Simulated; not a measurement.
# Be₃CdSe₄ under compression: one row to predict

It was reached by relaxing an invented guess, and it needn't be the stable form of this composition.

Computed with DFT PBE, scalar-relativistic, plane waves, PAW. Cutoff 420 eV, Γ-centred 4×4×4 mesh (16-atom cell), Gaussian smearing of 0.02 eV, no spin polarisation.

```
Be Cd Se
1.0
     7.67040    0.00000    0.00000
     0.00000    6.60535    0.00000
     0.00000    0.00000    6.29060
Be Cd Se
6 2 8
Direct
  0.00000 0.18279 0.49756
  0.24929 0.66147 0.49720
  0.75071 0.66147 0.49720
  0.50000 0.81721 0.99756
  0.74929 0.33853 0.99720
  0.25071 0.33853 0.99720
  0.50000 0.16224 0.50308
  0.00000 0.83776 0.00308
  0.00000 0.21233 0.85671
  0.27635 0.64885 0.85607
  0.72365 0.64885 0.85607
  0.00000 0.84489 0.42111
  0.50000 0.78767 0.35671
  0.77635 0.35115 0.35607
  0.22365 0.35115 0.35607
  0.50000 0.15511 0.92111
```

The cell was set to several volumes, with shape and atoms relaxed at each where symmetry leaves them free. Pressure is positive in compression, and energies count from the lowest row.

```tsv
row	V (Å³/atom)	P (GPa)	ΔE (meV/atom)	gap on mesh (eV)
1	17.529	10.78	72.2	2.72
2	18.127	7.44	38.4	2.70
3	18.725	?	?	?
4	19.322	2.11	3.8	2.59
5	19.920	-0.01	0.0	2.50
6	20.517	-1.82	3.5	2.41
7	21.115	-3.38	13.3	2.31
8	21.912	-5.13	34.6	2.17
```

**Question.** Find B = −V·ΔP/ΔV from rows 4 and 6 and from rows 1 and 2, and from the two its slope B′ and its value B0 at zero pressure.

**Answer.** Rows 4 and 6 give −(19.322 + 20.517)/2 × (-1.82 − (2.11))/(20.517 − 19.322) = 65.5 GPa at a mean pressure of 0.14 GPa. Rows 1 and 2 give −(17.529 + 18.127)/2 × (7.44 − (10.78))/(18.127 − 17.529) = 99.6 GPa at a mean pressure of 9.11 GPa. So B′ = (99.6 − 65.5)/(9.11 − (0.14)) = 3.80 and B0 = 65.5 − 3.80 × (0.14) = 65.0 GPa. A third-order Birch–Murnaghan fit to all the energies gives B0 = 65.2 GPa and B′ = 4.0.

**Question.** Estimate the pressure and energy of row 3.

**Answer.** From row 5, V0 = 19.920 × (1 + (-0.01)/65.0) = 19.917 Å³/atom. Murnaghan's form P = (B0/B′)·[(V0/V)^B′ − 1] gives (65.0/3.80) × [(19.917/18.725)^3.80 − 1] = 4.52 GPa; the computed pressure is 4.57 GPa, so the estimate is off by -0.05 GPa. The work of compression from row 4, with the mean of the two pressures, gives ΔE = 3.8 + (4.52 + 2.11)/2 × (19.322 − 18.725)/160.2 × 1000 = 16.2 meV/atom (1 eV/Å³ = 160.2 GPa); the computed value is 16.1 meV/atom.

**Question.** Fit the gap against pressure through the other rows and estimate it at the computed pressure of row 3.

**Answer.** Over the 7 rows the mean pressure is 1.4271 GPa and the mean gap is 2.486 eV. The sums of products of deviations are S_xx = 202.8 and S_xy = 6.691, so the slope is 6.691/202.8 = 0.03299 (r = 0.94, rms misfit 0.06 eV). At 4.57 GPa the line gives 2.486 + (0.03299) × (4.57 − 1.4271) = 2.59 eV. The computed value is 2.66 eV, so the line is off by -0.07 eV, no more than the largest miss among the fitted rows (0.10 eV). The rows follow a line poorly: the gap bends, or the lowest transition changes along the series.

Kohn–Sham gaps at this level usually fall short of measured ones. All volumes keep the k mesh of the relaxed cell. A later test with randomly moved atoms came back to the same energy, though modes that don't fit the test's cell weren't probed.

Wall times with 16 atoms in the input, where recorded: PBE cell relaxation (2 runs), 48 s to 4.7 min each; PBE fixed-volume relaxation (7 runs), 2.5 to 4.6 min each. They ran on one thread of Intel Xeon 6975P-C (Granite Rapids). Launch command: `dft run input.yaml --threads 1 --pin off --max-ram 2560MiB --backend cpu --events-out ev --progress --plain --runs-dir out`. The times give a sense of scale, and aren't a controlled comparison. The hosts were shared with other jobs. The program was a development build.
